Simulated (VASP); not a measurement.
Crystal: Cr.

```xyz
4
Lattice="2.8813 0.0000 0.0000 -1.4406 2.4953 0.0000 0.0000 0.0000 7.8474" Properties=species:S:1:pos:R:3 pbc="T T T"
Cr    0.0000    0.0000    1.9618
Cr    0.0000    0.0000    5.8855
Cr    0.0000    1.6635    5.8855
Cr    1.4406    0.8318    1.9618
```

The cell was built by a generator and needn't be a form met in nature.

* Program: VASP 6.6.1
* Task: relaxation of cell and atoms
* Functional: PBEsol
* Potentials or basis: VASP PAW PBE potentials, release 64 (Cr_pv)
* Cutoff: 600 eV
* k mesh: 6 × 6 × 2
* Occupations: gaussian, width 0.1 eV
* Spin: no spin polarisation

At the start: pressure 132.2 GPa; volume 14.10 Å³/atom.

Problem. Where does the relaxation end?

Solution. Over 22 steps the energy falls by 4691.2 meV/atom and the volume is 13.30 Å³/atom (-5.7 %); space group P6_3/mmc (No. 194, to 0.05 Å).

Step by step:
```tsv
step	energy change (eV)	largest force (eV/Å)	pressure (GPa)	volume (Å³)
1	0.0000	0.0000	132.23	56.42
2	11.6200	0.0000	-62.27	183.44
3	-9.9412	0.0000	-21.35	109.59
4	-11.3454	0.0000	-19.28	99.37
5	-11.6011	0.0000	14.66	73.45
6	-12.4235	0.0000	-12.67	87.70
7	-12.5302	0.0000	-6.78	82.72
8	-12.5341	0.0000	-7.76	83.41
9	-14.0011	0.0000	-10.73	74.41
10	-16.2387	0.0000	-10.92	63.79
11	-16.3035	0.0000	73.88	42.10
12	-17.6517	0.0000	-4.82	56.73
13	-18.0724	0.0000	35.85	46.15
14	-18.3395	0.0000	8.22	51.69
15	-18.4056	0.0000	20.58	48.76
16	-18.4235	0.0000	16.19	49.66
17	-18.4775	0.0000	8.46	51.08
18	-18.6771	0.0000	10.68	50.49
19	-18.7532	0.0000	-3.05	54.08
20	-18.7643	0.0000	0.28	53.09
21	-18.7643	0.0000	0.09	53.14
22	-18.7649	0.0000	-0.12	53.19
```

Final structure:
```cif
data_structure
_symmetry_space_group_name_H-M 'P 1'
_symmetry_Int_Tables_number 1
_cell_length_a 3.7471
_cell_length_b 3.7471
_cell_length_c 4.3741
_cell_angle_alpha 90.000
_cell_angle_beta 90.000
_cell_angle_gamma 120.000
_cell_volume 53.19
loop_
_atom_site_label
_atom_site_type_symbol
_atom_site_fract_x
_atom_site_fract_y
_atom_site_fract_z
_atom_site_occupancy
Cr1 Cr 0.00000 0.00000 0.25000 1
Cr2 Cr 0.00000 0.00000 0.75000 1
Cr3 Cr 0.33333 0.66667 0.75000 1
Cr4 Cr 0.66667 0.33333 0.25000 1
```

Caveat: the k mesh is coarse (spacing up to 0.42 Å⁻¹), so the values aren't converged; the PAW data sets were made with another functional, which shifts forces and pressure a little; the run has no spin polarisation.

The PBEsol cell relaxation behind this (4 atoms in its input) needed 4.9 min on one MPI rank of Intel Xeon 6975P-C (Granite Rapids). Launch command: `mpirun -np 1 vasp_std > vasp.out`. The host was shared with other jobs, which can slow a run.
